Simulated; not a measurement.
The elements of this relaxed trial crystal are hidden behind letters.

```
lattice vectors (Å)
   3.0716   -4.2870    0.0000
   3.0716    4.2870    0.0000
   0.0000    0.0000    3.0828
fractional positions
X 0.5000 0.5000 0.0000
Z 0.0000 0.0000 0.0000
Z 0.0000 0.5000 0.5000
Z 0.5000 0.0000 0.5000
Q 0.7652 0.2348 0.0000
Q 0.7748 0.7748 0.5000
Q 0.2252 0.2252 0.5000
Q 0.2348 0.7652 0.0000
```

Method: DFT PBE, scalar-relativistic, plane waves, PAW. Plane waves to 420 eV, a 6×6×10 mesh through Γ for the 8-atom cell and 0.02 eV Gaussian smearing; no spin polarisation.

```
Space group                               : Cmmm (No. 65)
Conventional cell                         : a = 6.143 Å, b = 8.574 Å, c = 3.083 Å
Volume per atom                           : 10.15 Å³
Density                                   : 4.62 g/cm³
Energy over the elements                  : −1.074 eV/atom
Gap on the 6×6×10 mesh of the 8-atom cell : 1.76 eV
```

Energies are uncorrected and count from the elements' standard states at the same level.

Task: X is a d-block element of period 5, Z is a p-block element of period 3 and Q is a p-block element of period 2. Which elements are they?

Result: X = Y, Z = Al, Q = N, so the formula is YAl3N4. Density times volume gives a mean mass of 4.62 × 10.15/1.6605 = 28.2 u per atom, and this set has 28.2 u. Y has 6 N at 2.27–2.29 Å, 10 Al at 3.05–3.07 Å and 2 Y at 3.08 Å; Al on a site of symmetry mmm is surrounded by 6 N at 2.01–2.07 Å, 10 Al at 3.05–3.08 Å and 2 Y at 3.07 Å; N on a site of symmetry m2m is surrounded by 1 Al at 2.01 Å, 4 Al at 2.18 Å and 1 Y at 2.27 Å; 2 more sites not described. Other sets within the hints have nearly the same mass, so mass alone doesn't settle it; this one was computed.

Kohn–Sham gaps at this level usually fall short of measured ones. A structure relaxed within its symmetry needn't be a true minimum. Another cell of YAl3N4 relaxed alike, in P-4m2, lies 148 meV/atom lower, so this cell isn't the stable form at this level.

Wall time of the runs with 8 atoms in the input, where recorded: PBE single point (2 runs), 2 to 8.2 s each; PBE cell relaxation (3 runs), 8.9 to 20 s each. They ran on one thread of AMD EPYC 9R45 (Zen 5). Launch command: `dft run input.yaml --threads 1 --pin off --max-ram 2560MiB --backend cpu --events-out ev --progress --plain --runs-dir out`. This isn't a like-for-like benchmark. The hosts were shared, and the program was a development build.
